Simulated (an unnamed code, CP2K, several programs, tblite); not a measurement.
Energy against volume for MgMg₂Sb₂, CaAl2Si2 type, at fixed shape and fractional coordinates, computed by several methods (PBE and r2SCAN, where shown, with plane waves in the unnamed code); the cell shown is that of r2SCAN. With free coordinates or axes held, a curve is too stiff, and on another method's shape its minimum isn't the method's own volume. It is trigonal, P-3m1 (No. 164); conventional cell a = 4.570 Å, c = 7.240 Å, 26.19 Å³ an atom. Mg is surrounded by 6 Sb at 3.12 Å; Mg is surrounded by 4 Sb at 2.82–2.93 Å; Sb is surrounded by 7 Mg at 2.82–3.12 Å. All values are calculated for a non-magnetic cell, which may be hypothetical. Energies count from each curve's lowest point; fits are third-order Birch-Murnaghan.

```yaml
crystal:
  lattice:
    - [4.56966, 0.00000, 0.00000]
    - [-2.28483, 3.95744, 0.00000]
    - [0.00000, 0.00000, 7.23992]
  atoms:
    - { symbol: Mg, position: [0.00000, 0.00000, 0.00000] }
    - { symbol: Mg, position: [0.33333, 0.66667, 0.63366] }
    - { symbol: Mg, position: [0.66667, 0.33333, 0.36634] }
    - { symbol: Sb, position: [0.33333, 0.66667, 0.22875] }
    - { symbol: Sb, position: [0.66667, 0.33333, 0.77125] }
```

GFN1-xTB (tblite), on the shape of the cell shown, as a cluster of 90 atoms at the zone centre:
```csv
V (Å³/atom),E (meV/atom)
23.043,0.00
24.614,12.25
26.186,49.06
27.757,98.64
29.328,159.08
```
This method gives a far smaller gap than DFT in a full basis, or none.
The lowest point is an end point, so the minimum isn't bracketed.

r2SCAN, on the shape of its own relaxed cell:

| V (Å³/atom) | E (meV/atom) |
| --- | --- |
| 24.614 | 15.76 |
| 25.400 | 3.71 |
| 26.186 | 0.00 |
| 26.971 | 3.43 |
| 27.757 | 13.00 |

V₀ = 26.18 Å³ an atom and B₀ = 49 GPa.

PBE/SZV (CP2K), on the shape of the cell shown:
```
V (Å³/atom)  E (meV/atom)
     23.043        209.42
     24.614        113.49
     26.186         51.20
     27.757         16.68
     29.328          0.00
```
This method gives a far smaller gap than DFT in a full basis, or none.
The lowest point is an end point, so the minimum isn't bracketed.

PBE, on the shape of its own relaxed cell:
```csv
V (Å³/atom),E (meV/atom)
25.009,14.59
25.807,3.43
26.605,0.00
27.403,3.17
28.202,11.98
```
V₀ = 26.60 Å³ an atom and B₀ = 44 GPa.

PBE/DZVP (CP2K), on the shape of the cell shown:
```csv
V (Å³/atom),E (meV/atom)
23.043,134.40
24.614,53.16
26.186,9.85
27.757,0.00
29.328,12.73
```
This method gives a far smaller gap than DFT in a full basis, or none.
The points scatter about a smooth fit, a numerical artefact, so no fit is quoted.

Spin-orbit coupling is left out, which matters wherever the heavy atoms make up the band edges.

Wall-clock times, where recorded: PBE single point in the unnamed code (5 runs, 5 atoms), 2.9 to 3.1 s each on 2 threads; r2SCAN single point in the unnamed code (5 runs, 5 atoms), 6.2 to 6.6 s each on 2 threads. They ran on Arm Neoverse V2. The times give a sense of scale, and aren't a controlled comparison. The hosts were shared with other jobs. The unnamed code was a development build.
